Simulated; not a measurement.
Computed with DFT PBE, scalar-relativistic, plane waves, PAW. All cells share a 420 eV cutoff and Γ-centred k meshes spaced at most about 0.3 Å⁻¹ (about 0.25 or finer for metals, 2π included). No spin polarisation.

All energies are static (0 K, no zero-point motion).

Two relaxed structures of Zr4BeNb3:

A.

```yaml
crystal:
  lattice:
    - [3.05478, 1.76368, 4.88565]
    - [-3.05478, 1.76368, 4.88565]
    - [0.00000, -3.52735, 4.88565]
  atoms:
    - { symbol: Zr, position: [0.50000, 0.50000, 0.50000] }
    - { symbol: Zr, position: [0.00000, 0.00000, 0.50000] }
    - { symbol: Zr, position: [0.50000, 0.00000, 0.00000] }
    - { symbol: Zr, position: [0.00000, 0.50000, 0.00000] }
    - { symbol: Be, position: [0.00000, 0.00000, 0.00000] }
    - { symbol: Nb, position: [0.50000, 0.50000, 0.00000] }
    - { symbol: Nb, position: [0.00000, 0.50000, 0.50000] }
    - { symbol: Nb, position: [0.50000, 0.00000, 0.50000] }
```

B.

```yaml
crystal:
  lattice:
    - [3.41680, 0.00000, 0.00000]
    - [0.00000, 3.41680, 0.00000]
    - [0.00000, 0.00000, 13.19084]
  atoms:
    - { symbol: Zr, position: [0.00000, 0.00000, 0.88875] }
    - { symbol: Zr, position: [0.00000, 0.00000, 0.11125] }
    - { symbol: Zr, position: [0.00000, 0.00000, 0.36696] }
    - { symbol: Zr, position: [0.00000, 0.00000, 0.63304] }
    - { symbol: Be, position: [0.50000, 0.50000, 0.00000] }
    - { symbol: Nb, position: [0.50000, 0.50000, 0.23890] }
    - { symbol: Nb, position: [0.50000, 0.50000, 0.50000] }
    - { symbol: Nb, position: [0.50000, 0.50000, 0.76110] }
```

Task: Which form is favoured at zero pressure, and by what margin per atom?

Result: B is lower, by 163 meV/atom. A has space group R-3m (No. 166), 19.7 Å³/atom and no gap on its mesh; B has space group P4/mmm (No. 123), 19.2 Å³/atom and no gap. Counting all near atoms (those within 1.25 times the shortest distance at each site; a plus sign parts nearer from farther groups; a slash parts the counts of unlike sites), A has Zr 12, Be 12, Nb 12 and B has Zr 8+6/9+5, Be 8+6, Nb 14/8+6. Even the lower one lies +0.09 eV/atom against the reference forms of the elements (uncorrected), so neither is stable at this level. Both come from invented guesses.

Cells relaxed within their symmetry can be saddle points.
